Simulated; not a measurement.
Theory: DFT PBE, scalar-relativistic, plane waves, PAW. Settings: cutoff 420 eV, Γ-centred meshes spaced at most about 0.3 Å⁻¹, and about 0.25 Å⁻¹ or finer for metals (2π included), Gaussian smearing. No spin polarisation.

All energies are static (0 K, no zero-point motion).

Two forms of BaB₁₂ were relaxed alike.

1.

```cif
data_structure
_symmetry_space_group_name_H-M 'Fm-3m'
_symmetry_Int_Tables_number 225
_cell_length_a 7.7545
_cell_length_b 7.7545
_cell_length_c 7.7545
_cell_angle_alpha 90.000
_cell_angle_beta 90.000
_cell_angle_gamma 90.000
_cell_volume 466.29
loop_
_atom_site_label
_atom_site_type_symbol
_atom_site_symmetry_multiplicity
_atom_site_Wyckoff_symbol
_atom_site_fract_x
_atom_site_fract_y
_atom_site_fract_z
_atom_site_occupancy
Ba1 Ba 4 a 0.00000 0.00000 0.00000 1
B1 B 48 i 0.33374 0.16626 0.00000 1
```

2.

```cif
data_structure
_symmetry_space_group_name_H-M 'P6/mmm'
_symmetry_Int_Tables_number 191
_cell_length_a 5.1664
_cell_length_b 5.1664
_cell_length_c 6.9052
_cell_angle_alpha 90.000
_cell_angle_beta 90.000
_cell_angle_gamma 120.000
_cell_volume 159.62
loop_
_atom_site_label
_atom_site_type_symbol
_atom_site_symmetry_multiplicity
_atom_site_Wyckoff_symbol
_atom_site_fract_x
_atom_site_fract_y
_atom_site_fract_z
_atom_site_occupancy
Ba1 Ba 1 a 0.00000 0.00000 0.00000 1
B1 B 12 n 0.00000 0.66618 0.36573 1
```

Question: Which form is favoured at zero pressure, and by what margin per atom?

Answer: Cell 1 is lower, by 0.32 eV/atom. Cell 1 has space group Fm-3m (No. 225), 9.0 Å³/atom and no gap on its mesh; cell 2 has space group P6/mmm (No. 191), 12.3 Å³/atom and no gap. Counting B atoms around Ba (those within 1.25 times the shortest such distance or 1.15 times the sum of covalent radii), cell 1 has Ba 24 and cell 2 has Ba 12. Cell 1 holds B–B bonds in all directions (shortest 1.82 Å); cell 2 holds B–B nets (shortest 1.72 Å). The denser one is the lower, and pressure would at first widen the difference. Even the lower one lies +0.10 eV/atom against the reference forms of the elements (uncorrected), so neither is stable at this level. Both come from invented guesses.

Cells relaxed within their symmetry can be saddle points.
